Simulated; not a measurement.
Theory: DFT PBE, scalar-relativistic, plane waves, PAW. Settings: cutoff 420 eV, Γ-centred meshes spaced at most about 0.3 Å⁻¹, and about 0.25 Å⁻¹ or finer for metals (2π included), Gaussian smearing. No spin polarisation.

Each guess is relaxed in cell and atoms at zero pressure, on a coarse mesh first where it starts far from rest and then on a converged one. The steps can't lower the symmetry of the start, but it can rise. Energies are static (0 K, no zero-point motion).

Two unrelaxed guesses for BeCd2Te3:

A.

Space group P6/mmm (No. 191). a = 6.621 Å, b = 6.621 Å, c = 4.543 Å, α = 90.00°, β = 90.00°, γ = 120.00°
```csv
atom,site,symmetry,x,y,z
Be,1a,6/mmm,0.0000,0.0000,0.0000
Cd,2d,-6m2,0.3333,0.6667,0.5000
Te,3g,mmm,0.5000,0.0000,0.5000
```

B.

Space group P4/mmm (No. 123). a = 3.683 Å, b = 3.683 Å, c = 11.010 Å, α = 90.00°, β = 90.00°, γ = 90.00°
```
atom  site  symmetry       x       y       z
  Be    1a     4/mmm  0.0000  0.0000  0.0000
  Cd    2g       4mm  0.0000  0.0000  0.3343
  Te    2h       4mm  0.5000  0.5000  0.1837
  Te    1d     4/mmm  0.5000  0.5000  0.5000
```

Question: Do they relax into the same structure? If not, which is lower?

Answer: No. B ends lower, by 270 meV/atom. A: P6/mmm at 28.7 Å³/atom → P6/mmm at 44.2 Å³/atom; B: P4/mmm at 24.9 Å³/atom → P4/mmm at 24.6 Å³/atom. Counting Te atoms around Be and Cd (those within 1.25 times the shortest such distance or 1.15 times the sum of covalent radii, 1.27 where that leaves under three; the shortest distance is added where it exceeds 1.18 times the sum of covalent radii), the end of A has Be 12 from 5.3 Å, Cd 3 and the end of B has Be 8 from 2.9 Å, Cd 8. The end of A holds Te–Te chains (shortest 3.00 Å); in the end of B the shortest Te–Te distance is 3.13 Å, near bonding range too. End of A. Conventional cell: a = 10.103 Å, c = 2.998 Å. Be has 2 Be at 3.00 Å (long against the sum of covalent radii); Cd is surrounded by 3 Te at 2.92 Å and 2 Cd at 3.00 Å; around Te lie 2 Cd at 2.92 Å and 2 Te at 3.00 Å. End of B. Conventional cell: a = 3.515 Å, c = 11.948 Å. Be has 8 Te at 2.94 Å, 4 Be at 3.52 Å and 2 Cd at 3.81 Å; Cd is surrounded by 8 Te at 3.29–3.35 Å, 4 Cd at 3.52 Å, 1 Be at 3.81 Å and 1 Cd at 4.32 Å; Te on a site of symmetry 4mm has 4 Be at 2.94 Å, 1 Te at 3.13 Å, 4 Cd at 3.35 Å and 4 Te at 3.52 Å; 1 more site not described.

Ends held by symmetry can be saddle points. Neither end is the lowest form computed: that has Be and Cd ordered on wurtzite sites, space group Cmc2_1 (No. 36) and lies 0.73 eV/atom below the better end. Even the lowest of the cells shown lies +0.32 eV/atom against the elements. These runs have no spin–orbit coupling, which can matter for Te. Be atoms have no neighbour within bonding distance in P6/mmm, so such a cell has in effect fallen apart. Some types were kept out of the candidates beforehand, so the set may lack a known form.
